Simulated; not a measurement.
Polymorphs of Be3CdO4

All numbers below come from DFT PBE, scalar-relativistic, plane waves, PAW. All cells share a 420 eV cutoff and Γ-centred k meshes spaced at most about 0.3 Å⁻¹ (2π included). No spin polarisation.

Formation energies are uncorrected and refer to the elements' standard structures at the same level (O₂ as a molecule).

These are static total energies at zero pressure. The comparison covers the computed candidates alone. Kohn–Sham gaps at this level usually fall short of measured ones.

Invented guesses were relaxed alike, and ends that match in structure were merged. ΔE counts from the first row. Coordination counts O atoms around Be and Cd (those within 1.25 times the shortest such distance or 1.15 times the sum of covalent radii; a plus sign parts nearer from farther groups; the shortest distance is added where it is long for a bond; a slash parts the counts of unlike sites).

```
#                                        reached from  type and space group  atoms  Å³/atom             coordination  ΔE (meV/atom)  gap on mesh (eV)
1  a relaxed cell, shaken at random and relaxed again         Ama2 (No. 40)     16      9.7             Be 3/4, Cd 6              0              2.03
2                 a cell proposed by chemical analogy       Pmn2_1 (No. 31)     16      9.0         Be 3+1/4, Cd 4+1             26              2.73
3                 a cell proposed by chemical analogy       P-4m2 (No. 115)      8      8.9               Be 4, Cd 4             51              1.80
4                 a cell proposed by chemical analogy       P-62c (No. 190)     16     10.0  Be 3/4, Cd 9 from 2.6 Å             55              0.56
5              Li3FeO4 type (P1), changed on relaxing            Pm (No. 6)      8      9.7           Be 3/4, Cd 4+1             99              1.67
6                 a cell proposed by chemical analogy       I-42m (No. 121)      8      9.0               Be 4, Cd 4            111              3.00
7                                  Fe3Si4Ir type (R3)          R3 (No. 146)      8     11.8               Be 3, Cd 6            122              2.27
```

The lowest: Space group Ama2 (No. 40), orthorhombic, a = 8.657 Å, b = 7.914 Å, c = 4.524 Å. Be on a site of symmetry 2 has 3 O at 1.54–1.56 Å; Be on a site of symmetry 1 has 4 O at 1.62–1.69 Å; Cd is surrounded by 4 O at 2.31–2.43 Å and 2 O at 2.58 Å; O on a site of symmetry 1 is surrounded by 3 Be at 1.56–1.67 Å and 1 Cd at 2.31 Å; around O on a site of symmetry 2 lie 1 Be at 1.54 Å, 2 Be at 1.69 Å, 2 Cd at 2.58 Å and 6 O at 2.60–2.68 Å; 1 more site not described. Its energy over the elements is −2.198 eV/atom. It lies below the elements, which doesn't yet make it stable against other compounds or structures. An observed structure of this formula, if there is one, may be missing.

```
Be Cd O
1.0
     8.65725    0.00000    0.00000
     0.00000    3.95692    2.26186
     0.00000   -3.95692    2.26186
Be Cd O
6 2 8
Direct
  0.50000 0.02761 0.02761
  0.57177 0.32903 0.66218
  0.42823 0.66218 0.32903
  0.00000 0.02761 0.02761
  0.07177 0.66218 0.32903
  0.92823 0.32903 0.66218
  0.75000 0.66039 0.36502
  0.25000 0.36502 0.66039
  0.54133 0.36305 0.03158
  0.45867 0.03158 0.36305
  0.50000 0.68680 0.68680
  0.95867 0.36305 0.03158
  0.04133 0.03158 0.36305
  0.00000 0.68680 0.68680
  0.75000 0.23667 0.53708
  0.25000 0.53708 0.23667
```

The second: Space group Pmn2_1 (No. 31), orthorhombic, a = 5.964 Å, b = 5.087 Å, c = 4.721 Å. Be on a site of symmetry 1 has 3 O at 1.64–1.70 Å and 1 O at 1.87 Å; around Be on a site of symmetry m lie 3 O at 1.64–1.67 Å and 1 O at 1.78 Å; Cd has 4 O at 2.17 Å and 1 O at 2.55 Å; around O on a site of symmetry 1 lie 3 Be at 1.64–1.65 Å and 1 Cd at 2.17 Å; 2 more sites not described. Counting O atoms around Be and Cd, the first has Be 3/4, Cd 6 and the second has Be 3+1/4, Cd 4+1. Cells relaxed within their symmetry can be saddle points.

```cif
data_structure
_symmetry_space_group_name_H-M 'P 1'
_symmetry_Int_Tables_number 1
_cell_length_a 5.9636
_cell_length_b 5.0867
_cell_length_c 4.7215
_cell_angle_alpha 90.000
_cell_angle_beta 90.000
_cell_angle_gamma 90.000
_cell_volume 143.23
loop_
_atom_site_label
_atom_site_type_symbol
_atom_site_fract_x
_atom_site_fract_y
_atom_site_fract_z
_atom_site_occupancy
Be1 Be 0.25614 0.65071 0.50407 1
Be2 Be 0.74386 0.65071 0.50407 1
Be3 Be 0.00000 0.20669 0.50211 1
Be4 Be 0.75614 0.34929 0.00407 1
Be5 Be 0.24386 0.34929 0.00407 1
Be6 Be 0.50000 0.79331 0.00211 1
Cd1 Cd 0.50000 0.15604 0.49991 1
Cd2 Cd 0.00000 0.84396 0.99991 1
O1 O 0.20747 0.36675 0.35072 1
O2 O 0.79253 0.36675 0.35072 1
O3 O 0.50000 0.75187 0.35371 1
O4 O 0.00000 0.85973 0.45970 1
O5 O 0.70747 0.63325 0.85072 1
O6 O 0.29253 0.63325 0.85072 1
O7 O 0.00000 0.24813 0.85371 1
O8 O 0.50000 0.14027 0.95970 1
```

Some types were kept out of the candidates beforehand, so the set may lack a known form.
